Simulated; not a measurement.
Formation energy of NaFeO2-type NaEuO₂

Method: PBEsol, scalar-relativistic; collinear spin; PAW, 420 eV, 10×10×10 k-mesh, Gaussian smearing of 0.05 eV. The datasets are the program's generated set soft_2.

This is a trial structure made by placing the elements on a prototype's sites, so it needn't be the stable form.

The structure is trigonal, space group R-3m (No. 166). The conventional cell has a = 3.466 Å, b = 3.466 Å, c = 16.483 Å, α = 90.00°, β = 90.00°, γ = 120.00°. Na (site symmetry -3m) has 6 O at 2.54 Å as nearest neighbours. Eu (site symmetry -3m) is surrounded by 6 O at 2.32 Å. O (site symmetry 3m) is surrounded by 3 Eu at 2.32 Å and 3 Na at 2.54 Å. (Shells end 15 % past the nearest neighbour.)

The elements were computed in their standard states (gases as isolated molecules) with the same datasets, cutoff and functional. The compound's run is ferromagnetic, with site spin moments Eu 5.98; O -0.12 μB. Absolute energies hang on the potentials; compare differences alone.

Energy of the relaxed cell (4 atoms, smearing extrapolated to zero): -11266.593 eV. Elements, in eV/atom: Na -1475.868, Eu -8664.407, O -558.283.

Problem. What is the formation energy?

Solution. [-11266.593 − (1 × -1475.868 + 1 × -8664.407 + 2 × -558.283)] / 4 = -2.44 eV/atom, or -235 kJ per mole of atoms.

The value is for 0 K, without zero-point energy and without any correction for the binding of gas molecules. Uncorrected semilocal values for oxides, chalcogenides and halides often miss by tenths of an eV an atom. A negative value shows stability against the elements alone, not against other compounds or structures.

Formal charges Na⁺, Eu³⁺, O²⁻ leave Eu³⁺ with an open 4f⁶ shell. Nothing in this functional splits the part-filled shell enough, so f states lie at the Fermi level.

For elements this heavy, spin–orbit coupling would shift levels and gaps; it isn't included here. The run wasn't fully tested for a lower electronic state. Site moments are of spin, integrated over atomic spheres. For an f⁶ shell, the formal count of Eu here, Hund's rules give L = S = 3 and J = 0, a non-magnetic ion. Spin-polarised DFT, with or without U, favours a large spin moment instead, a known failure, so moments and magnetic energies here aren't predictions. No antiparallel order was tried.

The run behind this (4 atoms in its input, 2 SCF iterations) took 35 s of wall time on 4 threads (processor not recorded). The program was a development build.
